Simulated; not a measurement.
Computed with DFT PBE, scalar-relativistic, plane waves, PAW. All cells share a 420 eV cutoff and Γ-centred k meshes spaced at most about 0.3 Å⁻¹ (about 0.25 or finer for metals, 2π included). No spin polarisation.

All energies are static (0 K, no zero-point motion).

Two forms of Zr2Nb2F3 were relaxed alike.

1.

```xyz
7
Lattice="4.9253 0.0000 0.0000 -2.4626 4.2654 0.0000 0.0000 0.0000 5.7892" Properties=species:S:1:pos:R:3 pbc="T T T"
Zr    0.0000    2.8436    3.6726
Zr    0.0000    0.0000    5.4955
Nb    2.4626    1.4218    5.5219
Nb    0.0000    2.8436    0.5778
F     3.6931    0.7114    3.7204
F     2.4626    2.8426    3.7204
F     1.2322    0.7114    3.7204
```

2.

```xyz
7
Lattice="2.4470 1.4128 4.9099 -2.4470 1.4128 4.9099 0.0000 -2.8255 4.9099" Properties=species:S:1:pos:R:3 pbc="T T T"
Zr    0.0000    0.0000    0.0000
Zr    0.0000    0.0000    7.3648
Nb    0.0000    0.0000    4.4158
Nb    0.0000    0.0000   10.3138
F     0.0000   -1.4128    2.4549
F     1.2235    0.7064    2.4549
F    -1.2235    0.7064    2.4549
```

Question: Which is lower in energy, and by how much?

Answer: Cell 2 is lower, by 151 meV/atom. Cell 1 has space group P3m1 (No. 156), 17.4 Å³/atom and no gap on its mesh; cell 2 has space group R-3m (No. 166), 14.5 Å³/atom and no gap. Counting F atoms around Nb and Zr (those within 1.25 times the shortest such distance or 1.15 times the sum of covalent radii; a plus sign parts nearer from farther groups; the shortest distance is added where it is long for a bond; a slash parts the counts of unlike sites), cell 1 has Zr 3/6, Nb 3/6+6 from 3.6 Å and cell 2 has Zr 6/6 from 2.8 Å, Nb 3. The denser one is the lower, and pressure would at first widen the difference. In cell 1, Zr on its first site is surrounded by 6 F at 2.46 Å, 1 Nb at 2.69 Å, 1 Nb at 3.09 Å, 3 Zr at 3.38 Å and 3 Nb at 3.39 Å; around Nb on its first site lie 3 F at 2.29 Å, 3 Zr at 2.84 Å, 3 Nb at 2.97 Å and 3 Zr at 3.39 Å; around F lie 1 Zr at 2.27 Å, 1 Nb at 2.29 Å, 4 F at 2.46 Å and 2 Zr at 2.46 Å; 2 more sites not described. In cell 2, around Zr on its first site lie 6 F at 2.83 Å and 6 Nb at 2.87 Å; around Nb lie 3 F at 2.42 Å, 4 Zr at 2.87–2.95 Å, 3 Nb at 2.99 Å and 3 Zr at 3.44 Å; F is surrounded by 2 Nb at 2.42 Å, 4 F at 2.45 Å, 2 Zr at 2.45 Å and 2 Zr at 2.83 Å; 1 more site not described. Both come from invented guesses. The lowest form computed isn't among them: it has space group I4/mmm (No. 139), 15.3 Å³/atom and lies 0.36 eV/atom below the best shown.

In P3m1, R-3m an odd number of electrons in the primitive cell allows no gap without spin; a larger cell or a magnetic state could open one. A magnetic state wasn't ruled out in cells without spin, among them P3m1, R-3m. Cells relaxed within their symmetry can be saddle points. Some candidate types were left out of the draw beforehand, so a known form may be missing.
